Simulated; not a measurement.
## What a trial cell of Na₃Te₂ relaxes into

Theory: DFT PBE, scalar-relativistic, plane waves, PAW. Cutoff 420 eV, Γ-centred k mesh, Gaussian smearing, no spin polarisation in the final step.

Na₃Te₂ was placed on the anti-tetradymite structure type (R-3m, No. 166), with Te in place of Bi, Na in place of Te, at a guessed volume.

```xyz
5
Lattice="2.0067 1.1586 9.3019 -2.0067 1.1586 9.3019 0.0000 -2.3171 9.3019" Properties=species:S:1:pos:R:3 pbc="T T T"
Na    0.0000    0.0000    0.0000
Na    0.0000    0.0000    5.8463
Na    0.0000    0.0000   22.0595
Te    0.0000    0.0000   11.1623
Te    0.0000    0.0000   16.7435
```

Cell and atoms relax at zero pressure; the relaxation can't lower the symmetry of the start. After a coarse first stage the cell is made exact in the group found at 0.06 Å.

Formation energies are uncorrected and refer to the elements' standard structures at the same level.

What does it relax into?

It keeps R-3m (No. 166), but not the shape of the type it started on. Conventional cell: a = 5.187 Å, c = 20.151 Å. Around Na on Wyckoff site a (1 atom of the primitive cell) lie 6 Te at 3.41 Å and 6 Na at 3.68 Å; Na on Wyckoff site c (2 atoms of the primitive cell) is coordinated by 3 Te at 3.04 Å; Te is coordinated by 3 Na at 3.04 Å, 3 Na at 3.41 Å and 1 Te at 3.47 Å (next Na at 3.76 Å).

```cif
data_structure
_symmetry_space_group_name_H-M 'R-3m:H'
_symmetry_Int_Tables_number 166
_cell_length_a 5.1868
_cell_length_b 5.1868
_cell_length_c 20.1505
_cell_angle_alpha 90.000
_cell_angle_beta 90.000
_cell_angle_gamma 120.000
_cell_volume 469.48
loop_
_atom_site_label
_atom_site_type_symbol
_atom_site_symmetry_multiplicity
_atom_site_Wyckoff_symbol
_atom_site_fract_x
_atom_site_fract_y
_atom_site_fract_z
_atom_site_occupancy
Na1 Na 3 a 0.00000 0.00000 0.00000 1
Na2 Na 6 c 0.33333 0.66667 0.89387 1
Te1 Te 6 c 0.66667 0.33333 0.74718 1
```

What are its volume, energy, density and gap?

The volume per atom is 31.30 Å³. The density is 3.44 g/cm³. The energy over the elements is -0.70 eV/atom and the gap on the 12×12×12 mesh is 0 eV (a metal).

The final run used a 12×12×12 mesh on its 5-atom cell and 0.10 eV smearing. The k mesh leaves about 4 meV/atom of noise in metals. Spin–orbit coupling is left out. A structure relaxed within its symmetry needn't be a true minimum.

Cost: 3 runs of about 6 core-minutes in all, on AMD EPYC 7B13 (Zen 3) (shared hosts).